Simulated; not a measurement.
Three rocksalt compounds, relaxed with r2SCAN. No spin polarisation and no zero-point or thermal motion.

| compound | a (Å) |
| --- | --- |
| LuAs | 5.679 |
| LuSb | 6.079 |
| ScBi | 6.014 |

Question: What is the misfit strain of a coherent LuAs film on ScBi?

Answer: ε∥ = (a_sub − a_film)/a_film = (6.014 − 5.679)/5.679 = +5.90 %: the film is in tension in the plane. At this size it stays coherent for a few layers at most.

Question: By Vegard's law, which share x of LuSb in (LuAs)₁₋ₓ(LuSb)ₓ matches the substrate?

Answer: (1 − x) × 5.679 + x × 6.079 = 6.014 gives x = (6.014 − 5.679)/(6.079 − 5.679) = 0.838.

Time and hardware: 12 timed runs behind this took 1.1 to 13 s of wall time each (median 4.2 s), on 2 to 4 threads of Arm Neoverse V2 (where recorded). Some shared hosts; development build.
